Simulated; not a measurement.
# BaO (h-MgO (five-fold) type): the dielectric function from several functionals

Aim: the dielectric function of BaO (h-MgO (five-fold) type) in the independent-particle picture, and how it depends on the functional and on the gap. Plan: HSE06 for the gap; optics with PBE on 6×6×4; optics with r2SCAN on 6×6×4; optics with PBE and scissors to the HSE06 gap on 6×6×4; optics with PBE with spin-orbit coupling on 6×6×4.

Method: plane waves, PAW; no local fields, no excitons.

1 further run of the same task is left out (it didn't finish).

**1. Starting point**

It takes space group P6_3/mmc (No. 194, hexagonal). The conventional cell has a = 4.537 Å, b = 4.537 Å, c = 5.579 Å, α = 90.00°, β = 90.00°, γ = 120.00°. Around Ba (site symmetry -6m2) lie 5 O at 2.62 to 2.79 Å. O (site symmetry -6m2) is surrounded by 5 Ba at 2.62 to 2.79 Å.

As a file:

```cif
data_structure
_symmetry_space_group_name_H-M 'P 1'
_symmetry_Int_Tables_number 1
_cell_length_a 4.5370
_cell_length_b 4.5370
_cell_length_c 5.5793
_cell_angle_alpha 90.000
_cell_angle_beta 90.000
_cell_angle_gamma 120.000
_cell_volume 99.46
loop_
_atom_site_label
_atom_site_type_symbol
_atom_site_fract_x
_atom_site_fract_y
_atom_site_fract_z
_atom_site_occupancy
Ba1 Ba 0.33333 0.66667 0.25000 1
Ba2 Ba 0.66667 0.33333 0.75000 1
O1 O 0.66667 0.33333 0.25000 1
O2 O 0.33333 0.66667 0.75000 1
```

Cell and atoms come from an earlier r2SCAN relaxation. Spin-orbit coupling, which matters for Ba, is in the runs so named alone.

**2. The gap to aim at**

File input.yaml:

```yaml
crystal:
  lattice:
    - [4.5369926256, 0.0, 0.0]
    - [-2.2684963128, 3.9291508706, 0.0]
    - [0.0, 0.0, 5.5792976476]
  atoms:
    - { symbol: Ba, position: [0.3333333333, 0.6666666667, 0.25] }
    - { symbol: Ba, position: [0.6666666667, 0.3333333333, 0.75] }
    - { symbol: O, position: [0.6666666667, 0.3333333333, 0.25] }
    - { symbol: O, position: [0.3333333333, 0.6666666667, 0.75] }
kpoints:
  mp_grid: { grid: [6, 6, 4] }
  band_path:
    path:
      - [0.0, 0.0, 0.0]
      - [0.5, 0.0, 0.0]
      - [0.3333333333, 0.3333333333, 0.0]
      - [0.0, 0.0, 0.5]
      - [0.5, 0.0, 0.5]
      - [0.3333333333, 0.3333333333, 0.5]
    npoints: 1
hamiltonian:
  xc: hse06
scf:
  occupations: { method: fixed }
  n_extra_bands: 5
output:
  forces: true
  stress: true
  eigenvalues: true
  write_density: true
  write_potential: true
  elf: true
  volumetric_format: npy
```

Launch:

```bash
$ dft run input.yaml --threads 4 --pin off --max-ram 3686MiB --backend cpu --events-out ev --progress --plain --runs-dir out
```

Output, shortened:

```text
Warning: output.stress: scf.convergence.dr2_threshold = 1e-7 eV (the SCF's general default) is looser than the 4e-10 eV advised for a printed stress (1e-10 eV for each atom of the cell: 4). What an SCF threshold leaves in a stress goes as its square root, and in the free energy as the [...]
Warning: output.stress: scf.exx.energy_threshold = 1e-6 eV is looser than the 4e-8 eV advised for a stress under a hybrid functional (1e-8 eV for each atom of the cell: 4). Every SCF of the exchange loop can meet its threshold on dr2 while the loop round them stops early: no threshold on [...]
Warning: RAYON_NUM_THREADS=4 ignored (pool sized by the plan → 4); use --threads N
scf.n_extra_bands = 5 over 16 filled bands (N_el = 32.0): the run solves 21 bands
[...]
Pseudopotentials: kind: paw
Pseudopotential: Ba, paw, valence charge 10, recommended cutoff 420 eV (normal), Ba.paw
Pseudopotential: O, paw, valence charge 6, recommended cutoff 420 eV (normal), O.paw
Functional definition: HSE06
[...]
Stability not checked: this state was not tested for a lower state beside it, because the functional holds exact exchange (a hybrid, or Hartree-Fock), whose exchange loop this test does not read (fock_operator; see scf.lower_state_search)
Free energy (F): -13048.166691 eV
Frozen-core exchange: fock
[...]
E sigma→0 (E₀):  -13048.166691 eV
Fermi energy:    5.935163 eV
[...]
--- Forces (eV/Å), atoms counted from 1 ---
  atom   1  Ba     0.00000000    -0.00000000     0.00000000
  atom   2  Ba     0.00000000     0.00000000     0.00000000
  atom   3  O     -0.00000000     0.00000000     0.00000000
  atom   4  O     -0.00000000    -0.00000000     0.00000000
[...]
--- Stress (GPa, compression-positive) ---
       -0.507571       0.000000       0.000000
        0.000000      -0.507571       0.000000
        0.000000       0.000000      -0.390033
  P = ⅓ Tr σ = -0.4684 GPa (-4.684 kbar)
--- Band table (eV; the first three rows and the last of 21) ---
  k-point 0: bands = ["-21.2829", "-20.9233", "-10.8315", "-10.6080", "-6.2794", "-5.5295", "-5.5295", "-5.0253", "-5.0253", "-4.7126", "4.3825", "4.3825", "4.8189", "4.8189", "5.3693", "5.9211", "9.4170", "12.0408", "12.0408", "12.8617", "13.9621"]
[...]
```

Wall time 77 s (4 threads of Arm Neoverse V1, shared host); peak memory 2.4 GiB.

HSE06 puts the least direct gap over the mesh and the named points at 3.496 eV, and the least gap at 3.482 eV.

**3. Optics, PBE**

File input.yaml:

```yaml
crystal:
  lattice:
    - [4.5369926256, 0.0, 0.0]
    - [-2.2684963128, 3.9291508706, 0.0]
    - [0.0, 0.0, 5.5792976476]
  atoms:
    - { symbol: Ba, position: [0.3333333333, 0.6666666667, 0.25] }
    - { symbol: Ba, position: [0.6666666667, 0.3333333333, 0.75] }
    - { symbol: O, position: [0.6666666667, 0.3333333333, 0.25] }
    - { symbol: O, position: [0.3333333333, 0.6666666667, 0.75] }
kpoints:
  mp_grid: { grid: [6, 6, 4] }
hamiltonian:
  xc: pbe
scf:
  occupations: { method: fixed }
output:
  optics:
    e_range: [0, 15]
    de: 0.05
    sigma: 0.1
    bands: { spectra_wanted_up_to: 15 }
  write_density: true
  write_potential: true
  elf: true
  volumetric_format: npy
```

Launch:

```bash
$ dft run input.yaml --threads 4 --pin off --max-ram 3686MiB --backend cpu --events-out ev --progress --plain --runs-dir out
```

Output:

```text
Warning: RAYON_NUM_THREADS=4 ignored (pool sized by the plan → 4); use --threads N
Engine: dft, aarch64-unknown-linux-gnu
Pseudopotentials: kind: paw
Pseudopotential: Ba, paw, valence charge 10, recommended cutoff 420 eV (normal), Ba.paw
Pseudopotential: O, paw, valence charge 6, recommended cutoff 420 eV (normal), O.paw
Functional definition: PBE
  parameter kappa = 0.804
  parameter beta = 0.06672455060314922
  exchange = pbe_x(kappa = kappa, mu = beta*pi^2/3)
  correlation = pbe_c(beta = beta)
Crystal: 4 atoms, lattice volume = 99.460 Å³
Basis set: ecut = 420 eV, 1897 PW (Γ)
Bands: 20, of which v1, the nominal top of the filled ones, is band 16 counted from 1 (15 counted from 0)
Symmetry: 24 space group operations
Space group: P63/mmc (ITA 194), of the structure as read, at distance tolerance 4.6e-5 Å
k-points: 21 of 144
Non-local potential: Ba, projectors of the file, l = 0: 3, l = 1: 2, l = 2: 2, l = 3: 2
Non-local potential: O, projectors of the file, l = 0: 2, l = 1: 2, l = 2: 1
PAW form: soft (Blöchl's): semilocal exchange-correlation on the pseudo side does not see the compensation charge
PAW one-centre angular grid: Ba, 194 points (default); XC on 64 Gauss nodes
PAW one-centre angular grid: O, 110 points (default); XC on 64 Gauss nodes
Initial density: superposition of atomic densities (neutral atoms: chi_scale 0, normalization atom), corrected by the library's trained network
Initial wavefunctions: pseudopotential atomic-orbital guess
Functional: x = pbe(κ = 0.804, μ = 0.2195149727645171), c = pbe(β = 0.06672455060314922)
SCF iter   1: F=—  HF=-13039.061359 eV  |F-HF|=—  |Δ(HF+E_count)|=         —  Δρ=3.14e-3  dr2=1.33e-2  ethr=1.77e-3  ⟨swp⟩=4.6  Hψ=2050  notcnv=0  defer=39
preconditioner: auto → Resta (q_TF=auto, 2.258 Å⁻¹)  ε∞=3.8  [insulator: Δε(μ)=2.303 eV  Ē_g=11.812 eV  n_scr=22 (ndim 8)  ℏωp=19.7 eV  f_vac=0.104  ε∞_Penn≈3.8]
SCF iter   2: F=—  HF=-13039.061174 eV  |F-HF|=—  |Δ(HF+E_count)|=   1.85e-4  Δρ=2.50e-3  dr2=4.46e-3  ethr=4.16e-5  ⟨swp⟩=2.1  Hψ=781  notcnv=0  defer=41
SCF iter   3: F=—  HF=-13039.060567 eV  |F-HF|=—  |Δ(HF+E_count)|=   6.07e-4  Δρ=5.88e-4  dr2=4.62e-4  ethr=1.39e-5  ⟨swp⟩=2.0  Hψ=586  notcnv=0  defer=39
SCF iter   4: F=—  HF=-13039.061120 eV  |F-HF|=—  |Δ(HF+E_count)|=   5.52e-4  Δρ=2.87e-4  dr2=1.14e-4  ethr=1.44e-6  ⟨swp⟩=3.0  Hψ=772  notcnv=0  defer=41
SCF iter   5: F=—  HF=-13039.061178 eV  |F-HF|=—  |Δ(HF+E_count)|=   5.85e-5  Δρ=1.08e-4  dr2=1.33e-5  ethr=3.56e-7  ⟨swp⟩=2.1  Hψ=715  notcnv=0  defer=25
SCF iter   6: F=—  HF=-13039.061175 eV  |F-HF|=—  |Δ(HF+E_count)|=   3.62e-6  Δρ=3.58e-5  dr2=1.49e-6  ethr=4.14e-8  ⟨swp⟩=2.0  Hψ=545  notcnv=0  defer=1
SCF iter   7: F=—  HF=-13039.061176 eV  |F-HF|=—  |Δ(HF+E_count)|=   1.75e-6  Δρ=3.98e-6  dr2=2.20e-8  ethr=4.66e-9  ⟨swp⟩=2.0  Hψ=576  notcnv=0
SCF iter   8: F=—  HF=-13039.061176 eV  |F-HF|=—  |Δ(HF+E_count)|=   2.72e-9  Δρ=2.53e-7  dr2=7.85e-11  ethr=6.88e-11  ⟨swp⟩=2.0  Hψ=704  notcnv=0
SCF iter   9: F=—  HF=-13039.061176 eV  |F-HF|=—  |Δ(HF+E_count)|=  1.38e-10  Δρ=1.18e-7  dr2=1.19e-11  ethr=1.00e-12  ⟨swp⟩=5.2  Hψ=1763  notcnv=0
SCF iter  10: F=-13039.061176 eV  HF=-13039.061176 eV  |F-HF|=0.00e0  |Δ(HF+E_count)|=  2.55e-11  Δρ=1.86e-8  dr2=3.39e-13  ethr=1.00e-12  ⟨swp⟩=2.2  Hψ=846  notcnv=0
SCF 1 converged in 10 iterations: F = -13039.061176 eV  dr2 = 3.39e-13
NSCF: frozen V_eff on 21 k-points
Optics k sum: 0 of 21 k-points
[...]
output.optics: what the bands over the 51 summed would add to eps1, eps2 and the energy-loss function is held between a lower and an upper bound (12 Lanczos steps). eps1, eps2 and their loss function (loss_summed_bands) are given on every row as the summed bands alone make them. Along an axis, on a row where the two bounds hold the loss function to about 1 % of the greater of itself and 0.5 % of |1/eps|, its cell (loss_completed) is given, with the completed eps1 and eps2 that it is formed of (a cell that is left empty reads nan in the table and null in the record). The two bounds hold it so along every axis on all 301 rows up to 15.000 eV. The run works to bound the rows up to 15.000 eV and no higher ones: a peak of the loss function over that energy may be left empty with no warning. To have the run work for it, set output.optics.bands.spectra_wanted_up_to to a higher energy. perfect_screening_sum, loss_f_sum_n_eff and, beside carriers, perfect_screening_limit are those of loss_summed_bands: over the bounded function the two sums would run over rows that are not all bounded, and lack what the bands left out lay past the top of the energy grid. Bounded is said of the bands left out alone, which are those that the basis at basis.ecutwfc holds: it says nothing of that cutoff, of the k-point mesh, of what the sum inside its cells errs by (eps2_relative_error), of the factors of all_electron_strengths, nor of how far the SCF is converged. The bands left out are taken at the k-points, and what their mean over the points' cells stands off that by is in neither bound: the run's estimate of it, which the test of a row counts in, is 0.18 % of |eps| at the most among the values given; where the mean stood off by over 0.5 % the points' spread read 0.1 to 3 times that
SCF converged after 10 iterations
Free energy (F): -13039.061176 eV
Harris-Foulkes:  -13039.061176 eV  (|F-HF|=0.00e0)
Internal energy: -13039.061176 eV  (E = F + TS)
E sigma→0 (E₀):  -13039.061176 eV
Fermi energy:    6.848361 eV
--- Per-component energies (eV) ---
  E_band       = -84.718205
  E_kinetic    = 690.075129
  E_local      = -1438.840478  (includes V_loc(G=0)·N_el)
  E_nonlocal   = 210.283121
  E_hartree    = 530.150982
  E_xc         = -487.721187
  E_vxc        = -464.710715  (∫ρ·V_xc dr)
  E_paw        = -10766.948445  (= ΣΔE_a)
  E_vpaw       = -141.832034  (= ΣTr[D̂ρ^β])
  E_aug_tail   = 0.004795  (compensation charges beyond the density's cutoff)
  E_ewald      = -1776.065093
  E_smearing   = -0.000000  (= −TS)
  E_closure    = 0.000000  (closes the sum)
  Σ components = -13039.061176   (vs F -13039.061176, Δ=0.00e0)
--- Band table (eV; the first three rows and the last of 21) ---
  k-point 0: bands = ["-18.8679", "-18.5462", "-8.3822", "-8.1865", "-4.8429", "-4.1521", "-4.1521", "-3.6911", "-3.6911", "-3.3967", "5.3991", "5.3991", "5.8116", "5.8116", "6.3426", "6.8431", "9.1281", "11.5259", "11.5259", "12.3789"]
  k-point 1: bands = ["-18.8208", "-18.5932", "-8.4486", "-8.2988", "-4.4383", "-4.0859", "-4.0859", "-3.7597", "-3.7597", "-3.3870", "5.4002", "5.4002", "5.6955", "5.6955", "5.7804", "6.2806", "9.5841", "11.6732", "12.0382", "12.0382"]
  k-point 2: bands = ["-18.7070", "-18.7070", "-8.4562", "-8.4562", "-3.9240", "-3.9240", "-3.9240", "-3.9240", "-3.7097", "-3.7097", "5.4927", "5.4927", "5.4927", "5.4927", "5.5489", "5.5489", "10.5025", "10.5025", "13.0589", "13.0589"]
  k-point 20: bands = ["-18.6476", "-18.6476", "-8.9424", "-8.9424", "-4.2578", "-4.2578", "-3.6332", "-3.6332", "-3.2775", "-3.2775", "5.2038", "5.2038", "5.6461", "5.6461", "6.6442", "6.6442", "10.2405", "10.2405", "12.7123", "12.7123"]
```

Run time: 29 s. Hardware: 4 threads of Arm Neoverse V1, shared host; peak memory 0.83 GiB.

From the head of optics.tsv:

```
# eps_inf(xx yy zz) = 4.011995 4.011995 3.801139
# eps_inf_bands = all
# eps_inf_summed_bands(xx yy zz) = 3.905198 3.905198 3.691412
# eps_inf_completed(xx yy zz) = 4.011995 4.011995 3.801139
# eps2_relative_error = 0.0023
# eps_inf_relative_error = 0.0041
# f_sum_n_eff(xx yy zz) = 22.730091 22.730091 22.501398 of n_electrons = 32.000000
# n_bands = 51
# n_bands_set_by = photon_energy
# valid_up_to_ev = 17.028539
# least_direct_gap_ev = 2.285038e0 at k(fractional) = 0.000000 0.000000 0.000000, k_point = 0, channel = 0, bands = 15 16 (counted from 0)
```

The dielectric function from optics.tsv (yy equals xx), one row in 6 (narrow peaks fall between the rows):

```
E (eV)  ε₂ xx  ε₂ zz  ε₁ xx  ε₁ zz
  2.50   0.00   0.00   4.51   4.33
  2.80   0.00   0.38   4.78   4.82
  3.10   0.17   0.85   5.11   4.60
  3.40   0.26   0.97   5.48   4.46
  3.70   0.45   1.07   6.32   4.45
  4.00   1.64   1.29   7.50   4.49
  4.30   4.09   1.62   7.43   4.02
  4.60   6.73   1.33   4.68   4.05
  4.90   5.28   1.26   1.94   4.15
  5.20   3.34   1.17   1.04   4.34
  5.50   1.89   1.32   1.36   4.72
  5.80   1.11   1.42   2.22   5.01
  6.10   0.62   1.86   3.36   6.46
  6.40   1.62   4.72   4.53   5.07
  6.70   2.36   2.94   4.47   4.17
  7.00   3.30   4.15   5.55   6.06
  7.30   4.58   7.09   4.22   3.79
  7.60   5.69   6.21   3.01   2.51
  7.90   5.76   6.59   2.59   0.64
  8.20   4.95   4.99  -1.51  -0.76
  8.50   3.23   3.69   0.77  -0.95
  8.80   4.31   2.56  -0.11  -0.60
  9.10   2.60   2.48  -1.16   0.06
  9.40   1.71   2.18  -0.18  -0.12
  9.70   1.53   2.18   0.13   0.10
 10.00   2.07   1.90   1.04   0.21
 10.30   1.80   1.57   0.04  -0.07
 10.60   1.20   1.15   0.25   0.09
 10.90   1.11   0.92   0.60   0.37
 11.20   1.24   0.83   0.96   0.66
 11.50   1.51   0.77   0.45   0.89
 11.80   0.84   0.56   0.39   0.88
 12.10   0.51   0.41   0.69   1.20
 12.40   0.23   0.57   1.06   1.57
 12.70   0.14   0.61   1.61   1.82
 13.00   0.46   0.70   2.31   2.19
 13.30   1.00   1.30   2.57   2.58
 13.60   1.95   1.78   2.43   2.40
 13.90   2.10   2.07   1.79   2.12
 14.20   1.94   2.18   1.52   1.82
 14.50   1.70   2.22   1.62   1.80
 14.80   2.24   2.31   1.38   1.58
```

Tallest peaks of ε₂ (mean of the periodic axes): 4.9 at 4.60 eV, 5.9 at 7.60 eV, 6.6 at 8.05 eV.

(Continued in part 2 of 3.)
